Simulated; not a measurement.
## Si started in the widest void in diamond Si, 65 atoms, charge −2

All numbers come from an electronic-structure code (PAW, plane waves, no spin–orbit coupling) at the single k point (¼, ¼, ¼) without its symmetry partners. The atoms were relaxed with PBEsol in a fixed cell; other functionals are single points on those atoms unless said otherwise. The valence top and gap of the host come from its small cell on a dense mesh, with the band extrema sought between the mesh points, lined up by the mean potential, PBEsol gap 0.46 eV, r²SCAN gap 0.76 eV. The charge correction uses an assumed dielectric constant of 11.7.

Cell: a = 10.866 Å, b = 10.866 Å, c = 10.866 Å, α = 90.00°, β = 90.00°, γ = 90.00°.

Nearest atoms after relaxation, from the placed atom (for vacancies from the middle of the vacant sites): Si at 2.47 Å, Si at 2.50 Å, Si at 2.51 Å, Si at 2.53 Å, Si at 2.66 Å, Si at 2.70 Å, Si at 2.72 Å, Si at 2.72 Å.

Chemical potentials μ are those of reference phases of the elements at zero temperature by the same functional (the usual solids, diamond for C, grey Sn, and the molecules H2, N2, O2, F2, Cl2, Br2 and S8).

| functional | E(defect) − E(host) − Σ nμ + q·E_VBM (eV) | monopole (eV) | alignment (eV) | formation energy at E_F = VBM (eV) | moment (μB) | wall time, shared host |
| --- | --- | --- | --- | --- | --- | --- |
| PBEsol | 4.88 | 0.64 | -0.44 | 5.08 | 0 (no spin) | 36 s on 7 threads of Neoverse-V2 (relaxation) |
| r²SCAN | 6.67 | 0.64 | -0.44 | 6.87 | 0 (no spin) | 35 s on 7 threads of Neoverse-V2 |

(1) How does the monopole term follow by hand for this cubic cell?

r²SCAN one-electron levels near the gap (the ten most localised at most), from the host's valence top, not corrected for the charge's images:

| level (eV) | spin | filling | atoms sharing it | element of the atom with most weight |
| --- | --- | --- | --- | --- |
| 0.78 | both | 2.00 | 51.0 | spread |
| 0.81 | both | 1.96 | 54.9 | spread |
| 0.88 | both | 0.05 | 27.9 | spread |

The charge may sit partly in a band of the host, at the cell's one k point and not at the band edge; then the formation energy is too high and the charge correction doesn't apply as it stands.

The runs had no spin polarisation though PBEsol leaves holes or close levels at the Fermi level; a state of higher spin may be lower.

One k point and a cell of this size can leave errors of several tenths of an eV in such numbers.

Answers

(1) q²·α·e²/(4πε₀)/(2εL) with the Madelung constant α = 2.837 and e²/4πε₀ = 14.40 eV·Å: 4 × 2.837 × 14.40 / (2 × 11.7 × 10.866) = 0.64 eV.
